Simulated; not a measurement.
An input:

```yaml
crystal:
  lattice:
    - [7.6662416123, 0.0, 0.0]
    - [0.0, 7.6662416123, 0.0]
    - [0.0, 0.0, 7.6662416123]
  atoms:
    - { symbol: Sr, position: [0.0, 0.0, 0.0] }
    - { symbol: Sr, position: [0.5, 0.5, 0.5] }
    - { symbol: Sr, position: [0.25, 0.0, 0.5] }
    - { symbol: Sr, position: [0.75, 0.0, 0.5] }
    - { symbol: Sr, position: [0.5, 0.25, 0.0] }
    - { symbol: Sr, position: [0.5, 0.75, 0.0] }
    - { symbol: Sr, position: [0.0, 0.5, 0.25] }
    - { symbol: Sr, position: [0.0, 0.5, 0.75] }
hamiltonian:
  xc: revpbe
  pseudopotentials:
    kind: paw
    paw:
      Sr: "pseudopotentials/Sr.paw"
basis:
  ecutwfc: 420
  fft_grid_basis: typed
kpoints:
  mp_grid: { grid: [4, 4, 4], shift: [0, 0, 0] }
magnetization:
  spin_polarized: false
scf:
  occupations: { method: fermi_dirac, width: 0.1 }
relax:
  max_steps: 60
  f_tol: 0.01
  cell: {}
output:
  write_density: true
  write_potential: true
  elf: true
  volumetric_format: npy
```

Terminal output

```
Engine: dft, x86_64-unknown-linux-gnu
Pseudopotentials: kind: paw
Pseudopotential: Sr, paw, valence charge 10, recommended cutoff 420 eV (normal) 
Functional definition: revPBE
  parameter kappa = 1.245
  parameter beta = 0.06672455060314922
  exchange = pbe_x(kappa = kappa, mu = beta*pi^2/3)
  correlation = pbe_c(beta = beta)
Crystal: 8 atoms, lattice volume = 450.555 Å³
Basis set: ecut = 420 eV, 8829 PW (Γ), exchange–correlation on 108×108×108 points (8 copies of the dense FFT grid, shifted against one another)
Bands: 48, of which v1, the nominal top of the filled ones, is band 40 counted from 1 (39 counted from 0)
Symmetry: 48 space group operations
Space group: Pm-3n (ITA 223), of the structure as read, at distance tolerance 7.7e-5 Å
k-points: 10 of 64
Non-local potential: Sr, projectors of the file, l = 0: 3, l = 1: 2, l = 2: 2
PAW form: soft (Blöchl's): semilocal exchange-correlation on the pseudo side does not see the compensation charge
PAW frozen core: Sr, regenerated for the run's functional, and the local potential with it (the file was generated under x = pbe(κ = 0.804, μ = 0.2195149727645171), c = pbe(β = 0.06672455060314922))
PAW one-centre angular grid: Sr, 110 points (default); XC on 64 Gauss nodes
Initial density: superposition of atomic densities (neutral atoms: chi_scale 0, normalization atom), corrected by the library's trained network
Initial wavefunctions: pseudopotential atomic-orbital guess
Functional: x = revpbe(κ = 1.245, μ = 0.2195149727645171), c = pbe(β = 0.06672455060314922)
SCF iter   1: F=—  HF=-28392.447184 eV  |F-HF|=—  |Δ(HF+E_count)|=         —  Δρ=1.51e-3  dr2=2.02e-2  ethr=1.77e-3  ⟨swp⟩=16.0  Hψ=6418  notcnv=0
automatic band count: the SCF goes on with 56 bands, as 48 were too few: the levels above may hold too much charge
SCF iter   2: F=—  HF=-28392.451811 eV  |F-HF|=—  |Δ(HF+E_count)|=   4.63e-3  Δρ=1.04e-3  dr2=1.05e-2  ethr=2.53e-5  ⟨swp⟩=2.4  Hψ=863  notcnv=0
SCF iter   3: F=—  HF=-28392.452689 eV  |F-HF|=—  |Δ(HF+E_count)|=   8.78e-4  Δρ=2.57e-4  dr2=4.94e-4  ethr=1.31e-5  ⟨swp⟩=3.0  Hψ=1036  notcnv=0
SCF iter   4: F=—  HF=-28392.452649 eV  |F-HF|=—  |Δ(HF+E_count)|=   4.05e-5  Δρ=8.03e-5  dr2=3.78e-5  ethr=6.18e-7  ⟨swp⟩=2.1  Hψ=973  notcnv=0
SCF iter   5: F=—  HF=-28392.453053 eV  |F-HF|=—  |Δ(HF+E_count)|=   4.04e-4  Δρ=3.28e-5  dr2=5.66e-6  ethr=4.72e-8  ⟨swp⟩=2.5  Hψ=853  notcnv=0
SCF iter   6: F=—  HF=-28392.453052 eV  |F-HF|=—  |Δ(HF+E_count)|=   9.86e-7  Δρ=3.92e-6  dr2=1.42e-7  ethr=7.07e-9  ⟨swp⟩=2.8  Hψ=1115  notcnv=0
SCF iter   7: F=-28392.453052 eV  HF=-28392.453052 eV  |F-HF|=6.17e-9  |Δ(HF+E_count)|=   1.91e-8  Δρ=1.29e-6  dr2=1.41e-8  ethr=1.25e-10  ⟨swp⟩=10.4  Hψ=3863  notcnv=0
...
  atom   4  Sr    -0.00000000     0.00000000    -0.00000000
  atom   5  Sr     0.00000000    -0.00000000     0.00000000
  atom   6  Sr    -0.00000000     0.00000000    -0.00000000
  atom   7  Sr     0.00000000     0.00000000     0.00000000
  atom   8  Sr    -0.00000000    -0.00000000    -0.00000000
  max |Σ_I F_I| component: 5.44e-17 eV/Å
--- Stress (GPa, compression-positive) ---
        0.007743       0.000000       0.000000
        0.000000       0.007743      -0.000000
        0.000000      -0.000000       0.007743
  P = ⅓ Tr σ = 0.0077 GPa (0.077 kbar)
--- Band table (eV; the first three rows and the last of 10) ---
  k-point 0: bands = ["-31.9814", "-31.9759", "-31.9711", "-31.9711", "-31.9685", "-31.9555", "-31.9555", "-31.9555", "-14.1198", "-14.1198", "-14.1023", "-14.0078", "-14.0078", "-14.0078", "-13.9810", "-13.9810", "-13.9810", "-13.9099", "-13.9099", "-13.9099", "-13.9008", "-13.9008", "-13.9008", "-13.8982", "-13.8982", "-13.8982", "-13.8891", "-13.8891", "-13.8891", "-13.8550", "-13.8550", "-13.8550", "1.2306", "3.5272", "3.5272", "3.6150", "4.1436", "4.1436", "4.1436", "5.0683", "5.0683", "5.0683", "5.1258", "5.1258", "5.1258", "5.2479", "5.2479", "5.2479", "5.4700", "5.4700", "5.6388", "5.9944", "6.8050", "6.8050", "6.8050", "6.8463"]
  k-point 1: bands = ["-31.9802", "-31.9762", "-31.9712", "-31.9700", "-31.9680", "-31.9578", "-31.9555", "-31.9555", "-14.1209", "-14.1136", "-14.0763", "-14.0061", "-14.0061", "-13.9906", "-13.9852", "-13.9852", "-13.9681", "-13.9145", "-13.9145", "-13.9096", "-13.9082", "-13.9082", "-13.9029", "-13.9029", "-13.8999", "-13.8908", "-13.8896", "-13.8896", "-13.8877", "-13.8877", "-13.8556", "-13.8556", "1.4290", "2.8185", "3.6887", "3.6982", "4.1698", "4.1698", "4.7557", "4.7557", "4.7735", "4.8170", "4.9670", "5.1974", "5.2313", "5.2313", "5.4828", "5.5259", "5.5605", "5.5605", "5.7377", "5.8938", "6.6728", "6.6728", "6.7802", "6.8331"]
  k-point 2: bands = ["-31.9778", "-31.9778", "-31.9707", "-31.9707", "-31.9632", "-31.9632", "-31.9555", "-31.9555", "-14.1191", "-14.1191", "-14.0048", "-14.0048", "-13.9898", "-13.9898", "-13.9883", "-13.9883", "-13.9524", "-13.9524", "-13.9290", "-13.9290", "-13.9207", "-13.9207", "-13.9041", "-13.9041", "-13.8994", "-13.8994", "-13.8874", "-13.8874", "-13.8848", "-13.8848", "-13.8563", "-13.8563", "1.9912", "1.9912", "3.8996", "3.8996", "4.2038", "4.2038", "4.5468", "4.5468", "4.6113", "4.6113", "5.2810", "5.2810", "5.4086", "5.4086", "5.4421", "5.4421", "5.7186", "5.7186", "5.7231", "5.7231", "6.7336", "6.7336", "6.7709", "6.7709"]
  k-point 9: bands = ["-31.9759", "-31.9759", "-31.9638", "-31.9638", "-31.9638", "-31.9638", "-31.9638", "-31.9638", "-14.0100", "-14.0100", "-14.0100", "-14.0100", "-14.0100", "-14.0100", "-13.9476", "-13.9476", "-13.9476", "-13.9476", "-13.9476", "-13.9476", "-13.9423", "-13.9423", "-13.9066", "-13.9066", "-13.9066", "-13.9066", "-13.9042", "-13.9042", "-13.9042", "-13.9042", "-13.9042", "-13.9042", "3.2760", "3.2760", "3.3186", "3.3186", "3.3186", "3.3186", "3.3186", "3.3186", "5.5896", "5.5896", "5.5896", "5.5896", "5.8299", "5.8299", "5.8299", "5.8299", "5.8299", "5.8299", "5.9896", "5.9896", "5.9896", "5.9896", "5.9896", "5.9896"]
--- Relaxed structure (3 steps of the walk, 3 accepted, 1 SCFs on fresh bases) ---
  F+E_penalty+E_count = -28392.46933329 eV   max|allowed force component| = 7.647e-17 eV/Å   (the final SCF, on the basis selected at the relaxed cell)
  cell:  # Å, volume = 464.9543 Å³
    - [7.74705705109759, 8.867302452282897e-34, -6.419766481290786e-34]
    - [8.867302452282897e-34, 7.74705705109759, -6.419766481290786e-35]
    - [-3.8518598887744713e-34, -6.419766481290786e-35, 7.74705705109759]
  atoms:
    - { symbol: Sr, position: [-3.862541045855441e-34, -3.650572329924351e-35, -6.542244318860787e-37] }
    - { symbol: Sr, position: [0.49999999999999994, 0.49999999999999994, 0.49999999999999994] }
    - { symbol: Sr, position: [0.24999999999999997, 1.8540720399651622e-34, 0.49999999999999994] }
    - { symbol: Sr, position: [0.75, 2.3565164036536745e-34, 0.49999999999999994] }
    - { symbol: Sr, position: [0.49999999999999994, 0.24999999999999997, -6.974032443905655e-35] }
    - { symbol: Sr, position: [0.49999999999999994, 0.75, -1.7009835229038093e-36] }
    - { symbol: Sr, position: [1.49686550015536e-34, 0.49999999999999994, 0.24999999999999997] }
    - { symbol: Sr, position: [1.9993098638438734e-34, 0.49999999999999994, 0.75] }
```

Launched by

```sh
dft run input.yaml --threads 4 --pin off --max-ram 8192MiB --backend cpu --events-out ev --progress --plain --runs-dir out
```

On 4 threads of Intel(R) Xeon(R) Platinum 8259CL CPU @ 2.50GHz (Skylake/Cascade Lake) (shared host) this took about 16 s of wall time and 63 s of CPU time, with 0.99 GiB at the peak.
